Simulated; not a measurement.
## Two states of NaRh

```yaml
crystal:
  lattice:
    - [3.28180, 0.01359, 0.08899]
    - [0.01359, 3.29042, -0.02002]
    - [0.08899, -0.02002, 3.34289]
  atoms:
    - { symbol: Rh, position: [0.97102, 0.99743, 0.00919] }
    - { symbol: Na, position: [0.55481, 0.49230, 0.53569] }
```

Level: r2SCAN, with U_eff = 2.46 eV on Rh d (all-electron-ortho-atomic projectors); 500 eV; 6×6×5 (shifted by 0.5, 0.5, 0.5 steps) mesh; fermi-dirac occupations (width 0.1 eV); the program, fixed geometry.

State A: Rh1 along (1.00, 0.01, 0.02) (spinors with spin-orbit coupling). State B: Rh1 along (0.02, -0.01, 1.00) (spinors with spin-orbit coupling).

Question: Which state is lower, and how do they differ?

Answer: They are level within 1 meV an atom.

| state | free energy (meV/atom) | largest moment in a small sphere (μB) | net moment (μB/cell) | gap on mesh (eV) | pressure (GPa) | largest force (eV/Å) |
| --- | --- | --- | --- | --- | --- | --- |
| A | 0.5 | 0.83 | 1.02 | metal | 2.3 | 0.79 |
| B | 0.0 | 0.83 | 1.02 | metal | 2.3 | 0.79 |

Origin: a cell with some sites substituted, so it need not be a known compound. Caveats: the k mesh is coarse if the cell is a metal.

Timing: two timed runs behind this (inputs of 2 atoms) took 55 s of wall time each, on 2 threads (processor not recorded). The program was a development build.
